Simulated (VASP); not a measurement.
# PbTe, energy and pressure at two fixed cells: which settings are enough?

PbTe, R3m (no. 160), 2 atoms in the cell. MS1; PAW potentials Pb_d, Te (PBE set). VASP 6.6.1.

Wanted: energy difference within 1 meV/atom; pressure within 0.1 GPa; forces within 0.005 eV/Å; gap on the mesh within 0.01 eV.

Second cell: the displaced cell, volume scaled by 1.03.

The series start from ENCUT (eV): 520; k mesh: 6 x 6 x 6; PREC and ADDGRID: Accurate; LASPH: yes; LMAXTAU: 6; EDIFF (eV): 1e-7; ALGO and mixing: Normal; LREAL: no; GGA_COMPAT: no. Each series keeps the choices made before it, and each single choice may use up half of a tolerance. Times cover all steps of a run.

## ENCUT (eV)

| ENCUT (eV) | Energy difference (meV/atom) | Pressure (GPa) | Forces, largest deviation (eV/Å) | Gap on the mesh (eV) | Time (s) |
|---|---|---|---|---|---|
| 300 | 0.3 | 0.31 | 0.0007 | 0.745 | 72 |
| 350 | 0.3 | 0.36 | 0.0007 | 0.745 | 72 |
| 400 | 0.3 | 0.54 | 0.0004 | 0.746 | 84 |
| 450 | 0.3 | 0.55 | 0.0004 | 0.747 | 84 |
| 520 | 0.3 | 0.51 | 0.0004 | 0.747 | 133 |
| 600 | 0.3 | 0.55 | 0.0002 | 0.748 | 173 |
| 700 | 0.3 | 0.55 | 0.0002 | 0.749 | 187 |
| 800 | 0.3 | 0.55 | 0.0001 | 0.749 | 284 |
| 900 (reference) | 0.3 | 0.55 | 0.0000 | 0.749 | 341 |

Chosen: 400, the loosest value from which every tighter one stays within half of the tolerance.

## k mesh

| k mesh | Energy difference (meV/atom) | Pressure (GPa) | Forces, largest deviation (eV/Å) | Gap on the mesh (eV) | Time (s) |
|---|---|---|---|---|---|
| 4 x 4 x 4 | 0.2 | 0.55 | 0.0248 | 0.745 | 42 |
| 6 x 6 x 6 | 0.3 | 0.54 | 0.0045 | 0.746 | 84 |
| 8 x 8 x 8 (reference) | 0.4 | 0.52 | 0.0000 | 0.747 | 112 |

Chosen: 8 x 8 x 8; the next looser run is off by more than half of the tolerance, so convergence isn't shown beyond this value.

## PREC and ADDGRID

| PREC and ADDGRID | Energy difference (meV/atom) | Pressure (GPa) | Forces, largest deviation (eV/Å) | Gap on the mesh (eV) | Time (s) |
|---|---|---|---|---|---|
| Low | 0.9 | 0.04 | 0.0035 | 0.751 | 58 |
| Normal | 0.4 | 0.50 | 0.0000 | 0.747 | 59 |
| Accurate | 0.4 | 0.52 | 0.0000 | 0.747 | 112 |
| Accurate, ADDGRID (reference) | 0.4 | 0.52 | 0.0000 | 0.747 | 119 |

Chosen: Normal.

## LASPH

| LASPH | Energy difference (meV/atom) | Pressure (GPa) | Forces, largest deviation (eV/Å) | Gap on the mesh (eV) | Time (s) |
|---|---|---|---|---|---|
| no | 0.4 | 0.50 | 0.0014 | 0.747 | 55 |
| yes (reference) | 0.4 | 0.50 | 0.0000 | 0.747 | 59 |

Chosen: no.

## LMAXTAU

| LMAXTAU | Energy difference (meV/atom) | Pressure (GPa) | Forces, largest deviation (eV/Å) | Gap on the mesh (eV) | Time (s) |
|---|---|---|---|---|---|
| 0 | 0.4 | 0.50 | 0.0000 | 0.747 | 55 |
| 2 | 0.4 | 0.50 | 0.0000 | 0.747 | 55 |
| 4 | 0.4 | 0.50 | 0.0000 | 0.747 | 55 |
| 6 | 0.4 | 0.50 | 0.0000 | 0.747 | 55 |
| 8 (reference) | 0.4 | 0.50 | 0.0000 | 0.747 | 55 |

Chosen: 0.

## EDIFF (eV)

| EDIFF (eV) | Energy difference (meV/atom) | Pressure (GPa) | Forces, largest deviation (eV/Å) | Gap on the mesh (eV) | Time (s) |
|---|---|---|---|---|---|
| 0.0001 | 0.3 | 0.59 | 0.0009 | 0.754 | 43 |
| 1e-5 | 0.4 | 0.51 | 0.0001 | 0.747 | 46 |
| 1e-6 | 0.4 | 0.51 | 0.0000 | 0.747 | 55 |
| 1e-7 | 0.4 | 0.50 | 0.0001 | 0.747 | 55 |
| 1e-8 (reference) | 0.4 | 0.50 | 0.0000 | 0.747 | 68 |

Chosen: 1e-5.

## ALGO and mixing

| ALGO and mixing | Energy difference (meV/atom) | Pressure (GPa) | Forces, largest deviation (eV/Å) | Gap on the mesh (eV) | Time (s) |
|---|---|---|---|---|---|
| Normal | 0.4 | 0.51 | 0.0000 | 0.747 | 46 |
| Fast | 0.4 | 0.45 | 0.0003 | 0.746 | 72 |
| All | 0.4 | 0.49 | 0.0001 | 0.747 | 54 |
| Damped, TIME 0.4 | 0.4 | 0.52 | 0.0002 | 0.747 | 59 |
| Normal, LMIXTAU off | 0.5 | 0.34 | 0.0004 | 0.746 | 43 |

Chosen: Normal; no other choice that stays within half of the tolerance saves 30 % of the time.

All of these runs have EDIFF = 1e-5, as chosen above, so part of the differences may be unfinished self-consistency or another electronic state.

## LREAL

| LREAL | Energy difference (meV/atom) | Pressure (GPa) | Forces, largest deviation (eV/Å) | Gap on the mesh (eV) | Time (s) |
|---|---|---|---|---|---|
| no | 0.4 | 0.51 | 0.0000 | 0.747 | 46 |
| Auto | 0.2 | 0.59 | 0.0009 | 0.747 | 56 |

Chosen: no.

## GGA_COMPAT

| GGA_COMPAT | Energy difference (meV/atom) | Pressure (GPa) | Forces, largest deviation (eV/Å) | Gap on the mesh (eV) | Time (s) |
|---|---|---|---|---|---|
| no | 0.4 | 0.51 | 0.0000 | 0.747 | 46 |
| yes | 0.5 | 0.50 | 0.0000 | 0.747 | 53 |

Chosen: no.

## All choices together

| Input | Energy difference (meV/atom) | Pressure (GPa) | Forces, largest deviation (eV/Å) | Gap on the mesh (eV) | Time (s) |
|---|---|---|---|---|---|
| program defaults, coarse mesh (naive) | -0.4 | -0.24 | 0.0188 | 1.899 | 5.1 |
| chosen settings | 0.4 | 0.51 | 0.0008 | 0.747 | 46 |
| reference settings throughout | 0.4 | 0.54 | 0.0000 | 0.750 | 544 |

The chosen settings stay within the tolerance of the reference run, but the reference itself isn't shown to be converged in: k mesh.

Values of the reference run: Forces: 0.007777, 0.007777, 0.007777, -0.007777, -0.007777, -0.007777 eV/Å.

## The input

INCAR:
```
PREC = Normal
ENCUT = 400
EDIFF = 1E-5
ISMEAR = 0
SIGMA = 0.02
LREAL = False
LASPH = False
GGA_COMPAT = False
ALGO = Normal
NELM = 150
ISIF = 2
LWAVE = False
LCHARG = False
METAGGA = MS1
LMIXTAU = True
NBANDS = 17
KPAR = 4
LMAXTAU = 0
```

KPOINTS:
```
Automatic mesh
0
Gamma
  8 8 8
  0 0 0
```

POSCAR.step1:
```
TePb
1.0
    0.0000000000      3.2629921796      3.2629921796
    3.2629921796      0.0000000000      3.2629921796
    3.2629921796      3.2629921796      0.0000000000
Pb Te
1 1
Direct
    0.0000000000      0.0000000000      0.0000000000
    0.5044672700      0.5044672700      0.5044672700
```

POSCAR.step2:
```
TePb
1.0
    0.0000000000      3.2310000000      3.2310000000
    3.2310000000      0.0000000000      3.2310000000
    3.2310000000      3.2310000000      0.0000000000
Pb Te
1 1
Direct
    0.0000000000      0.0000000000      0.0000000000
    0.5044672700      0.5044672700      0.5044672700
```

Commands (each step's output is kept before the next begins):
```
cat potpaw_PBE.64/Pb_d/POTCAR potpaw_PBE.64/Te/POTCAR > POTCAR
cp POSCAR.step1 POSCAR
mpirun -np 4 vasp_std > vasp.out
rm WAVECAR CHG
cp POSCAR.step2 POSCAR
mpirun -np 4 vasp_std > vasp.out
```

Limits: Spin-orbit coupling is left out, and with elements this heavy it changes the gap; one atom is displaced by 0.05 Å on purpose; pressure, forces and gap belong to that cell (POSCAR.step2), and the energy difference is that of POSCAR.step1 less this one; LMAXTAU acts only with LASPH = .TRUE., so its series here tests nothing; the gap is that of the mesh's own k points, so odd and even meshes can disagree.

The chosen input took VASP 6.6.1 46 s on 4 cores (AMD EPYC 9R45 (Zen 5)), a shared host.

## An input that fails: few steps

The electronic loop stops at its limit of 5 steps.

Changes against the starting input:
```
- NELM = 150
+ NELM = 5
```
